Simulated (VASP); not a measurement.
# AlN in VASP: further runs

The runs below take AlN through relaxation of the atoms, single point, with PBE+D3(BJ).

Everything below comes from runs of VASP 6.6.1. Logs are shortened: lines on timing, memory, paths and dates and some standing lists are left out, and cuts for length are marked.

## 1. The undisturbed slab

The cell holds a slab with vacuum, 2 atoms: a = 3.121 Å, b = 3.121 Å, c = 28.000 Å, α = 90.00°, β = 90.00°, γ = 120.00°.

The cell was built by a generator and needn't be a form met in nature.

## 2. Relaxation of the atoms, PBE+D3(BJ) (biaxial strain -0.020, atoms relaxed)

Input file INCAR:

```
PREC = Accurate ; ENCUT = 520
EDIFF = 1E-6 ; ISMEAR = 0
SIGMA = 0.02 ; LREAL = False
LASPH = True ; NELM = 100
ALGO = Fast ; ISIF = 2
LWAVE = False ; LCHARG = False
LDIPOL = True ; IDIPOL = 3
DIPOL = 0.5 0.5 0.500 ; GGA = PE
IVDW = 12 ; IBRION = 2
NSW = 60 ; EDIFFG = -0.01
```

Input file KPOINTS:

```
Automatic mesh
0
Gamma
  9 9 1
```

Input file POSCAR:

```
AlN
1.0
    3.0590056066      0.0000000000      0.0000000000
   -1.5295028033      2.6491765656      0.0000000000
    0.0000000000      0.0000000000     28.0000000000
Al N
1 1
Direct
    0.3333333333      0.6666666667      0.5000000000
    0.6666666667      0.3333333333      0.5000000000
```

Potentials or basis: VASP PAW PBE potentials, release 64 (Al, N).

On the command line:

```bash
$ cat potpaw_PBE.64/Al/POTCAR potpaw_PBE.64/N/POTCAR > POTCAR
$ mpirun -np 1 vasp_std > vasp.out
```

OUTCAR:

```text
PREC = Accurate
   ENCUT = 520
   EDIFF = 1E-6
   ISMEAR = 0
   LREAL = False
   LASPH = True
   NELM = 100
   ISIF = 2
   GGA = PE
   IVDW = 12
   IBRION = 2
   NSW = 60
   EDIFFG = -0.01
 IVDW          = 12

 ion  position               nearest neighbor table
   1  0.333  0.667  0.500-   2 1.77   2 1.77   2 1.77
   2  0.667  0.333  0.500-   1 1.77   1 1.77   1 1.77

  LATTYP: Found a hexagonal cell.
 ALAT       =     3.0590056066
 C/A-ratio  =     9.1533013014

  Lattice vectors:

 A1 = (   3.0590056066,   0.0000000000,   0.0000000000)
 A2 = (  -1.5295028033,   2.6491765656,   0.0000000000)
 A3 = (   0.0000000000,   0.0000000000,  28.0000000000)

Analysis of symmetry for initial positions (statically):
=====================================================================
 Subroutine PRICEL returns:
 Original cell was already a primitive cell.

 Routine SETGRP: Setting up the symmetry group for a
 hexagonal supercell.

 Subroutine GETGRP returns: Found 12 space group operations
 (whereof 12 operations were pure point group operations)
 out of a pool of 24 trial point group operations.

The static configuration has the point symmetry D_3h.

Analysis of symmetry for dynamics (positions and initial velocities):
=====================================================================
 Subroutine PRICEL returns:
 Original cell was already a primitive cell.

 Routine SETGRP: Setting up the symmetry group for a
 hexagonal supercell.

 Subroutine GETGRP returns: Found 12 space group operations
 (whereof 12 operations were pure point group operations)
 out of a pool of 24 trial point group operations.

The dynamic configuration has the point symmetry D_3h.

 Subroutine INISYM returns: Found 12 space group operations
 (whereof 12 operations are pure point group operations),
 and found     1 'primitive' translations

----------------------------------------------------------------------------------------

                                     Primitive cell

  volume of cell :     226.9077

  direct lattice vectors                    reciprocal lattice vectors
     3.059005607  0.000000000  0.000000000     0.326903618  0.188737892  0.000000000
    -1.529502803  2.649176566  0.000000000     0.000000000  0.377475784  0.000000000
     0.000000000  0.000000000 28.000000000     0.000000000  0.000000000  0.035714286

  length of vectors
     3.059005607  3.059005607 28.000000000     0.377475784  0.377475784  0.035714286

  position of ions in fractional coordinates (direct lattice)
     0.333333333  0.666666667  0.500000000
     0.666666667  0.333333333  0.500000000

  ion indices of the primitive-cell ions
   primitive index   ion index
                 1           1
                 2           2

----------------------------------------------------------------------------------------

 KPOINTS: Automatic mesh

Automatic generation of k-mesh.
 Grid dimensions read from file:
 generate k-points for:    9    9    1

 Generating k-lattice:

  Cartesian coordinates                     Fractional coordinates (reciprocal lattice)
     0.036322624  0.020970877  0.000000000     0.111111111  0.000000000  0.000000000
     0.000000000  0.041941754  0.000000000     0.000000000  0.111111111  0.000000000
     0.000000000  0.000000000  0.035714286     0.000000000  0.000000000  1.000000000

  Length of vectors
     0.041941754  0.041941754  0.035714286

  Shift w.r.t. Gamma in fractional coordinates (k-lattice)
     0.000000000  0.000000000  0.000000000

 Subroutine IBZKPT returns following result:
 ===========================================

 Found     12 irreducible k-points:

 Following reciprocal coordinates:
            Coordinates               Weight
  0.000000  0.000000  0.000000      1.000000
  0.111111  0.000000  0.000000      6.000000
  0.222222  0.000000  0.000000      6.000000
  0.333333  0.000000  0.000000      6.000000
  0.444444  0.000000  0.000000      6.000000
  0.111111  0.111111  0.000000      6.000000
  0.222222  0.111111  0.000000     12.000000
  0.333333  0.111111  0.000000     12.000000
  0.444444  0.111111  0.000000      6.000000
  0.222222  0.222222  0.000000      6.000000
  0.333333  0.222222  0.000000     12.000000
  0.333333  0.333333  0.000000      2.000000
   k-points           NKPTS =     12   k-points in BZ     NKDIM =     12   number of bands    NBANDS=      8
   number of dos      NEDOS =    301   number of ions     NIONS =      2
   total plane-waves  NPLWV = 120960
   dimension x,y,z NGX =    24 NGY =   24 NGZ =  210
   dimension x,y,z NGXF=    48 NGYF=   48 NGZF=  420
   ions per type =               1   1
   NGX,Y,Z   is equivalent  to a cutoff of  13.04, 13.04, 12.47 a.u.
   NGXF,Y,Z  is equivalent  to a cutoff of  26.09, 26.09, 24.94 a.u.
 SYSTEM =  unknown system
   PREC   = accura    normal or accurate (medium, high low for compatibility)
   ISTART =      0    job   : 0-new  1-cont  2-samecut
   ICHARG =      2    charge: 1-file 2-atom 10-const
   ISPIN  =      1    spin polarized calculation?
   LNONCOLLINEAR =      F non collinear calculations
   LSORBIT =      F    spin-orbit coupling
   LASPH  =      T    aspherical Exc in radial PAW
   ENCUT  =  520.0 eV  38.22 Ry    6.18 a.u.   5.69  5.69 52.06*2*pi/ulx,y,z
   NELM   =    100;   NELMIN=  2; NELMDL= -5     # of ELM steps
   EDIFF  = 0.1E-05   stopping-criterion for ELM
   LREAL  =      F    real-space projection
   EDIFFG = -.1E-01   stopping-criterion for IOM
   NSW    =     60    number of steps for IOM
   IBRION =      2    ionic relax: 0-MD 1-quasi-New 2-CG
   NFREE  =      1    steps in history (QN), initial steepest desc. (CG)
   ISIF   =      2    stress and relaxation
   ISYM   =      2    0-nonsym 1-usesym 2-fastsym
   POTIM  = 0.5000    time-step for ionic-motion
   TEBEG  =    0.0;   TEEND  =   0.0 temperature during run
   PSTRESS=    0.0 pullay stress
   NELECT =       8.0000    total number of electrons
   NUPDOWN=      -1.0000    fix difference up-down
   EMIN   =  10.00;   EMAX   =-10.00  energy-range for DOS
   EFERMI =   0.00;   METHOD = LEGACY
   ISMEAR =     0;   SIGMA  =   0.02  broadening in eV -4-tet -1-fermi 0-gaus
   EFERMI_NEDOS =   21; number of points for ismear=-14 and -15
   IALGO  =     68    algorithm
   IMIX   =      4    mixing-type and parameters
     AMIX     =   0.40;   BMIX     =  1.00
     AMIX_MAG =   1.60;   BMIX_MAG =  1.00
  volume/ion in A,a.u.               =     113.45       765.62
  Fermi-wavevector in a.u.,A,eV,Ry     =   0.536811  1.014427  3.920743  0.288167
  Thomas-Fermi vector in A             =   1.562301
   LORBIT       =      0    0 simple, 1 ext, 2 COOP (PROOUT), +10 PAW based schemes
   GGA     = PE    functional components
   LHFCALC =     F    Hartree Fock is set to
   AEXX    =    0.0000 exact exchange contribution
   IVDW    =    12    specifies the selected vdW correction
   LEPSILON=     F    determine dielectric tensor
   LRPA    =     F    only Hartree local field effects (RPA)
 conjugate gradient relaxation of ions
 non-spin polarized calculation
 RMM-DIIS sequential band-by-band and
 Gauss-broadening in eV      SIGMA  =   0.02
  energy-cutoff  :      520.00
  volume of cell :      226.91
 maximum number of plane-waves:      6129
 NGX is ok and might be reduce to    24
   NGX = 11   NGY = 11   NGZ =105

 dipolmoment           0.000000      0.000000      0.000000 electrons x Angstroem

 number of electron       7.9999997 magnetization

 dipolmoment           0.000000      0.000000     -0.000000 electrons x Angstroem

 Free energy of the ion-electron system (eV)
  ---------------------------------------------------
  ext. energy  EPLUGINS =         0.00000000
  ---------------------------------------------------
  free energy    TOTEN  =       -13.81397866 eV

  energy without entropy =      -13.81397866  energy(sigma->0) =      -13.81397866

 E-fermi :  -4.1829     XC(G=0):  -1.5327

 val. band max:       -4.2957933687   @ k =   0.3333   0.3333   0.0000
 cond. band min:      -1.2115151466   @ k =   0.0000   0.0000   0.0000
 fundamental gap:      3.0842782221
 Fermi energy:        -4.1828745495

 k-point     1 :       0.0000    0.0000    0.0000
  band No.  band energies     occupation
      1     -18.1488      2.00000
      2      -6.6810      2.00000
      3      -4.9313      2.00000
      4      -4.9313      2.00000
      5      -1.2115      0.00000
      6       0.6017      0.00000
      7       1.1928      0.00000
      8       1.3794      0.00000

 k-point     2 :       0.1111    0.0000    0.0000
  band No.  band energies     occupation
      1     -18.0068      2.00000
      2      -6.5044      2.00000
      3      -5.5762      2.00000
      4      -5.0283      2.00000
      5      -0.7986      0.00000
      6       0.8171      0.00000
      7       1.4893      0.00000
      8       1.6296      0.00000

 k-point     3 :       0.2222    0.0000    0.0000
  band No.  band energies     occupation
      1     -17.6154      2.00000
      2      -6.9110      2.00000
      3      -6.0043      2.00000
      4      -5.2599      2.00000
      5       0.1116      0.00000
      6       1.3697      0.00000
      7       2.2736      0.00000
      8       2.3765      0.00000

 k-point     4 :       0.3333    0.0000    0.0000
  band No.  band energies     occupation
      1     -17.0960      2.00000
      2      -8.2355      2.00000
      3      -5.5022      2.00000
      4      -5.2996      2.00000
      5       1.2517      0.00000
      6       1.6863      0.00000
      7       3.4189      0.00000
      8       4.3994      0.00000

 k-point     5 :       0.4444    0.0000    0.0000
  band No.  band energies     occupation
      1     -16.6935      2.00000
      2      -9.0799      2.00000
      3      -5.6501      2.00000
      4      -4.7020      2.00000
      5       1.3104      0.00000
      6       2.1444      0.00000
      7       4.1410      0.00000
      8       5.0242      0.00000

 k-point     6 :       0.1111    0.1111    0.0000
  band No.  band energies     occupation
      1     -17.7395      2.00000
      2      -6.4745      2.00000
      3      -6.1654      2.00000
      4      -5.2750      2.00000
      5      -0.1484      0.00000
      6       1.2073      0.00000
      7       2.0739      0.00000
      8       2.1219      0.00000

 k-point     7 :       0.2222    0.1111    0.0000
  band No.  band energies     occupation
      1     -17.2792      2.00000
      2      -7.6542      2.00000
      3      -5.6821      2.00000
      4      -5.5559      2.00000
      5       0.9084      0.00000
      6       1.7024      0.00000
      7       2.9492      0.00000
      8       5.1815      0.00000

 k-point     8 :       0.3333    0.1111    0.0000
  band No.  band energies     occupation
      1     -16.8025      2.00000
      2      -8.6553      2.00000
      3      -6.0134      2.00000
      4      -4.8747      2.00000
      5       1.6178      0.00000
      6       2.1327      0.00000
      7       4.2901      0.00000
      8       4.4188      0.00000

 k-point     9 :       0.4444    0.1111    0.0000
  band No.  band energies     occupation
      1     -16.5879      2.00000
      2      -9.0593      2.00000
      3      -6.1367      2.00000
      4      -4.5419      2.00000
      5       1.3640      0.00000
      6       2.7589      0.00000
      7       4.4259      0.00000
      8       5.4373      0.00000

 k-point    10 :       0.2222    0.2222    0.0000
  band No.  band energies     occupation
      1     -16.8491      2.00000
      2      -8.2706      2.00000
      3      -6.4606      2.00000
      4      -4.9485      2.00000
      5       1.8250      0.00000
      6       2.1429      0.00000
      7       4.2797      0.00000
      8       5.0049      0.00000

 k-point    11 :       0.3333    0.2222    0.0000
  band No.  band energies     occupation
      1     -16.5317      2.00000
      2      -8.6134      2.00000
      3      -7.0444      2.00000
      4      -4.4660      2.00000
      5       1.7647      0.00000
      6       3.4531      0.00000
      7       4.8186      0.00000
      8       4.9191      0.00000

 k-point    12 :       0.3333    0.3333    0.0000
  band No.  band energies     occupation
      1     -16.4216      2.00000
      2      -8.0803      2.00000
      3      -7.9861      2.00000
      4      -4.2958      2.00000
      5       2.0276      0.00000
      6       4.1698      0.00000
      7       4.2126      0.00000
      8       5.2120      0.00000

------------------------ aborting loop because EDIFF is reached ----------------------------------------

 vacuum level on the upper side and lower side of the slab       (xc-potential included)        -0.008        -0.008

 Edisp (eV)   -0.19304

 E8    (eV) :    -0.0794

  FORCE on cell =-STRESS in cart. coord.  units (eV):
  Direction    XX          YY          ZZ          XY          YZ          ZX
  --------------------------------------------------------------------------------------
  -------------------------------------------------------------------------------------
  Total       2.34606     2.34606    -0.01070     0.00000     0.00000     0.00000
  in kB      16.56532    16.56532    -0.07554     0.00000     0.00000     0.00000
  external pressure =       11.02 kB  Pullay stress =        0.00 kB

 VOLUME and BASIS-vectors are now :
 -----------------------------------------------------------------------------
  energy-cutoff  :      520.00
  volume of cell :      226.91
      direct lattice vectors                 reciprocal lattice vectors
     3.059005607  0.000000000  0.000000000     0.326903618  0.188737892  0.000000000
    -1.529502803  2.649176566  0.000000000     0.000000000  0.377475784  0.000000000
     0.000000000  0.000000000 28.000000000     0.000000000  0.000000000  0.035714286

 POSITION                                       TOTAL-FORCE (eV/Angst)
 -----------------------------------------------------------------------------------
     -0.00000      1.76612     14.00000        -0.000000     -0.000000      0.000000
      1.52950      0.88306     14.00000         0.000000      0.000000      0.000000
 -----------------------------------------------------------------------------------
    total drift:                               -0.000001      0.000001      0.000000

  FREE ENERGIE OF THE ION-ELECTRON SYSTEM (eV)
  ---------------------------------------------------
  free  energy   TOTEN  =       -14.0070155369 eV

  energy  without entropy=      -14.0070155369  energy(sigma->0) =      -14.00701554

 reached required accuracy - stopping structural energy minimisation

 vacuum level on the upper side and lower side of the slab         1.023         1.023
```

Wall time 54 s (1 thread of Intel Xeon Platinum 8488C (Sapphire Rapids), shared host); peak memory 0.33 GiB.

Results:

```yaml
Free_energy: -14.0070 eV
Band_gap_on_the_k_mesh: 3.08 eV, indirect (least direct gap 3.72 eV)
Dispersion_energy_per_atom: -0.097 eV
```

Final structure:
```yaml
crystal:
  lattice:
    - [3.05901, 0.00000, 0.00000]
    - [-1.52950, 2.64918, 0.00000]
    - [0.00000, 0.00000, 28.00000]
  atoms:
    - { symbol: Al, position: [0.33333, 0.66667, 0.50000] }
    - { symbol: N, position: [0.66667, 0.33333, 0.50000] }
```

Levels at points of the mesh, in eV from the valence-band top:
```
           k point  band 2  band 3  band 4  band 5  band 6  band 7
(0.00, 0.00, 0.00)   -2.39   -0.64   -0.64    3.08    4.90    5.49
```

Caveat: the relaxation stopped at its first step, so nothing moved.

## 3. Single point, PBE+D3(BJ) (biaxial strain -0.040, atoms relaxed)

Input file INCAR:

```
SYSTEM = AlN
ALGO = Fast
DIPOL = 0.5 0.5 0.500
EDIFF = 1E-6
ENCUT = 520
GGA = PE
IDIPOL = 3
ISIF = 2
ISMEAR = 0
IVDW = 12
LASPH = .TRUE.
LCHARG = .FALSE.
LDIPOL = .TRUE.
LREAL = .FALSE.
LWAVE = .FALSE.
NBANDS = 11
NELM = 100
PREC = Accurate
SIGMA = 0.02
```

Input file KPOINTS:

```
k-points
0
G
  9 9 1
  0 0 0
```

Input file POSCAR:

```
AlN
1.0
    2.9965769208      0.0000000000      0.0000000000
   -1.4982884604      2.5951117378      0.0000000000
    0.0000000000      0.0000000000     28.0000000000
Al N
1 1
Direct
    0.3333333333      0.6666666667      0.5000000000
    0.6666666667      0.3333333333      0.5000000000
```

Potentials or basis: VASP PAW PBE potentials, release 64 (Al, N).

On the command line:

```bash
$ cat potpaw_PBE.64/Al/POTCAR potpaw_PBE.64/N/POTCAR > POTCAR
$ mpirun -np 1 vasp_std > vasp.out
```

Wall time 57 s (1 thread of Intel Xeon Platinum 8488C (Sapphire Rapids), shared host); peak memory 0.34 GiB.

Results (log left out):

```
Free energy                : -13.8551 eV
Band gap on the k mesh     : 3.22 eV, indirect (least direct gap 3.77 eV)
Dispersion energy per atom : -0.101 eV
```

Levels at points of the mesh, in eV from the valence-band top:
```csv
k point,band 1,band 2,band 3,band 4,band 5,band 6,band 7,band 8,band 9
"(0.00, 0.00, 0.00)",-14.01,-2.51,-0.55,-0.55,3.22,4.92,5.33,5.70,5.76
```

## 4. Relaxation of the atoms, PBE+D3(BJ) (biaxial strain -0.040, atoms relaxed)

Input file INCAR:

```
SYSTEM = AlN
  PREC = Accurate
  ENCUT = 520
  EDIFF = 1E-7
  ISMEAR = 0
  SIGMA = 0.02
  LREAL = .False.
  LASPH = .True.
  NELM = 100
  ALGO = Fast
  ISIF = 2
  LWAVE = .False.
  LCHARG = .False.
  LDIPOL = .True.
  IDIPOL = 3
  DIPOL = 0.5 0.5 0.500
  GGA = PE
  IVDW = 12
  IBRION = 2
  NSW = 60
  EDIFFG = -0.01
```

Input file KPOINTS:

```
Automatic mesh
0
Gamma
  9 9 1
  0 0 0
```

POSCAR is that of step 3.

On the command line:

```bash
$ cat potpaw_PBE.64/Al/POTCAR potpaw_PBE.64/N/POTCAR > POTCAR
$ mpirun -np 1 vasp_std > vasp.out
```

Wall time 46 s (1 thread of Intel Xeon Platinum 8488C (Sapphire Rapids), shared host); peak memory 0.33 GiB.

The run converged. Its results:

```yaml
Free_energy: -13.8551 eV
Band_gap_on_the_k_mesh: 3.22 eV, indirect (least direct gap 3.77 eV)
Dispersion_energy_per_atom: -0.101 eV
```

Final structure:
```
Al N
1.0
     2.99658    0.00000    0.00000
    -1.49829    2.59511    0.00000
     0.00000    0.00000   28.00000
Al N
1 1
Direct
  0.33333 0.66667 0.50000
  0.66667 0.33333 0.50000
```

Levels at points of the mesh, in eV from the valence-band top:
| k point | band 1 | band 2 | band 3 | band 4 | band 5 | band 6 | band 7 | band 8 |
| --- | --- | --- | --- | --- | --- | --- | --- | --- |
| (0.00, 0.00, 0.00) | -14.01 | -2.51 | -0.55 | -0.55 | 3.22 | 4.93 | 5.61 | 5.72 |

Caveat: the relaxation stopped at its first step, so nothing moved.

## 5. Overview

```csv
task,cell,gap on the mesh (eV)
relaxation of the atoms,"atoms relaxed from: biaxial strain -0.020, atoms relaxed",3.08
single point,"biaxial strain -0.040, atoms relaxed",3.22
relaxation of the atoms,"atoms relaxed from: biaxial strain -0.040, atoms relaxed",3.22
```

Alike in all rows: level PBE+D3(BJ); potentials or basis VASP PAW PBE potentials, release 64 (Al, N); no spin polarisation; k mesh 9 × 9 × 1; cutoff (eV) 520; smearing gaussian 0.02 eV.

Caveats: the relaxation stopped at its first step, so nothing moved (some runs).

Total energies depend on the potentials used, so only differences within one code and one set of settings carry meaning.
